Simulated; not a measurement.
**Guessed and relaxed cells of Si7Mo**

This trial cell of Si7Mo was written down by chemical analogy (Fm-3m, No. 225). Its size is a guess.

start.cif

```cif
data_structure
_symmetry_space_group_name_H-M 'P 1'
_symmetry_Int_Tables_number 1
_cell_length_a 5.5154
_cell_length_b 5.5154
_cell_length_c 5.5154
_cell_angle_alpha 60.000
_cell_angle_beta 60.000
_cell_angle_gamma 60.000
_cell_volume 118.64
loop_
_atom_site_label
_atom_site_type_symbol
_atom_site_fract_x
_atom_site_fract_y
_atom_site_fract_z
_atom_site_occupancy
Si1 Si 0.00000 0.50000 0.50000 1
Si2 Si 0.50000 0.00000 0.50000 1
Si3 Si 0.50000 0.50000 0.50000 1
Si4 Si 0.00000 0.00000 0.50000 1
Si5 Si 0.50000 0.00000 0.00000 1
Si6 Si 0.00000 0.50000 0.00000 1
Si7 Si 0.50000 0.50000 0.00000 1
Mo1 Mo 0.00000 0.00000 0.00000 1
```

Level of theory: DFT PBE, scalar-relativistic, plane waves, PAW. Cutoff 420 eV, Gaussian smearing, Γ-centred meshes. Cell and atoms relax first on a coarse mesh, the cell is then made exact in the group found at 0.06 to 0.08 Å, and last on a converged mesh; the steps can't lower the symmetry of their start. No spin polarisation.

end.cif

```cif
data_structure
_symmetry_space_group_name_H-M 'P 1'
_symmetry_Int_Tables_number 1
_cell_length_a 5.4043
_cell_length_b 5.4043
_cell_length_c 5.4043
_cell_angle_alpha 60.000
_cell_angle_beta 60.000
_cell_angle_gamma 60.000
_cell_volume 111.61
loop_
_atom_site_label
_atom_site_type_symbol
_atom_site_fract_x
_atom_site_fract_y
_atom_site_fract_z
_atom_site_occupancy
Si1 Si 0.00000 0.50000 0.50000 1
Si2 Si 0.50000 0.00000 0.50000 1
Si3 Si 0.50000 0.50000 0.50000 1
Si4 Si 0.00000 0.00000 0.50000 1
Si5 Si 0.50000 0.00000 0.00000 1
Si6 Si 0.00000 0.50000 0.00000 1
Si7 Si 0.50000 0.50000 0.00000 1
Mo1 Mo 0.00000 0.00000 0.00000 1
```

The symmetry stays Fm-3m (No. 225). The volume per atom shrinks by 5.9 %, from 14.8 to 14.0 Å³. The shortest distance goes from 2.76 Å (Si–Mo and Si–Si) to 2.70 Å (Si–Mo and Si–Si).

For Si7Mo, the volume per atom is 13.95 Å³, the density is 4.35 g/cm³ and the energy over the elements is +0.34 eV/atom. The gap on the 8×8×8 mesh of the 8-atom cell is 0 eV (a metal).

The zero of energy is the elements' standard structures at the same level; no fitted shifts are applied. It can't be a ground state, since the elements alone are lower.

The last run used Gaussian smearing of 0.10 eV. Symmetry constrained the relaxation, so the result can be a saddle point. Another cell of the same search, in P4/mmm, lies 155 meV/atom lower, so this cell isn't the stable form at this level.

Wall time of the runs with 8 atoms in the input, where recorded: PBE single point, 8.1 s; PBE cell relaxation (3 runs), 5.7 to 64 s each. They ran on one thread of Intel Xeon Platinum 8488C (Sapphire Rapids). Launch command: `dft run input.yaml --threads 1 --pin off --max-ram 2560MiB --backend cpu --events-out ev --progress --plain --runs-dir out`. This isn't a like-for-like benchmark. The hosts were shared, so the times are rough. The program was a development build.
